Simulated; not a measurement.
Method: DFT PBE, scalar-relativistic, plane waves, PAW. Cutoff 420 eV, Γ-centred meshes of about 0.25 Å⁻¹ or finer for metals and 0.3 Å⁻¹ for insulators (2π included), Gaussian smearing. These runs have no spin polarisation.

All energies are static (0 K, no zero-point motion).

Two forms of Zr2BeS4 were relaxed alike.

A.

```yaml
crystal:
  lattice:
    - [3.50411, 0.00000, 0.00000]
    - [-1.75206, 3.03465, 0.00000]
    - [0.00000, 0.00000, 12.52251]
  atoms:
    - { symbol: Zr, position: [0.00000, 0.00000, 0.26001] }
    - { symbol: Zr, position: [0.00000, 0.00000, 0.73999] }
    - { symbol: Be, position: [0.00000, 0.00000, 0.50000] }
    - { symbol: S, position: [0.33333, 0.66667, 0.40103] }
    - { symbol: S, position: [0.66667, 0.33333, 0.59897] }
    - { symbol: S, position: [0.66667, 0.33333, 0.86160] }
    - { symbol: S, position: [0.33333, 0.66667, 0.13840] }
```

B.

```yaml
crystal:
  lattice:
    - [3.76841, -5.07750, 0.00000]
    - [3.76841, 5.07750, 0.00000]
    - [0.00000, 0.00000, 3.47308]
  atoms:
    - { symbol: Zr, position: [0.50000, 0.00000, 0.50000] }
    - { symbol: Zr, position: [0.00000, 0.50000, 0.50000] }
    - { symbol: Be, position: [0.00000, 0.00000, 0.00000] }
    - { symbol: S, position: [0.73168, 0.26832, 0.00000] }
    - { symbol: S, position: [0.20130, 0.20130, 0.50000] }
    - { symbol: S, position: [0.79870, 0.79870, 0.50000] }
    - { symbol: S, position: [0.26832, 0.73168, 0.00000] }
```

Question: Which would you expect to be lower, and how large is the difference?

Answer: They are level within the accuracy (4 meV/atom apart, with A the lower in these runs). A has space group P-3m1 (No. 164), 19.0 Å³/atom and no gap on its mesh; B has space group Cmmm (No. 65), 19.0 Å³/atom and no gap. Counting S atoms around Be and Zr (those within 1.25 times the shortest such distance or 1.15 times the sum of covalent radii; a plus sign parts nearer from farther groups; the shortest distance is added where it is long for a bond), A has Zr 6, Be 6 from 2.4 Å and B has Zr 6, Be 4+2. In A, around Zr lie 3 S at 2.53 Å, 3 S at 2.69 Å and 1 Be at 3.01 Å; Be is surrounded by 6 S at 2.37 Å and 2 Zr at 3.01 Å; S on its first site is surrounded by 3 Be at 2.37 Å and 3 Zr at 2.69 Å; 1 more site not described. In B, Zr is surrounded by 6 S at 2.57 Å; Be has 4 S at 2.31 Å and 2 S at 2.72 Å; S on a site of symmetry m2m has 4 Zr at 2.57 Å and 1 Be at 2.72 Å; 1 more site not described. Both come from trial cells of a structure search, whose lowest cell (Pm, 19.0 Å³/atom) lies 120 meV/atom below the lower of the two.

For metals, differences of a few meV/atom aren't resolved. No dispersion correction is applied, so the spacing and binding between layers, chains or molecules are poorly described (P-3m1), and this can change margins and order among such cells. A magnetic state wasn't ruled out in cells without spin, among them P-3m1. Trial moments fell under 0.15 μB along the way in Cmmm; another start might hold them. Cells relaxed within their symmetry can be saddle points. Some types were kept out of the candidates beforehand, so the set may lack a known form.

Wall times with 7 atoms in the input, where recorded: PBE single point (2 runs), 16 to 35 s each; PBE cell relaxation (3 runs), 94 s to 6.3 min each. They ran on one thread of Arm Neoverse V1. Launch command: `dft run input.yaml --threads 1 --pin off --max-ram 2560MiB --backend cpu --events-out ev --progress --plain --runs-dir out`. Each time covers all that its run computed. The hosts were shared, and the program was a development build.
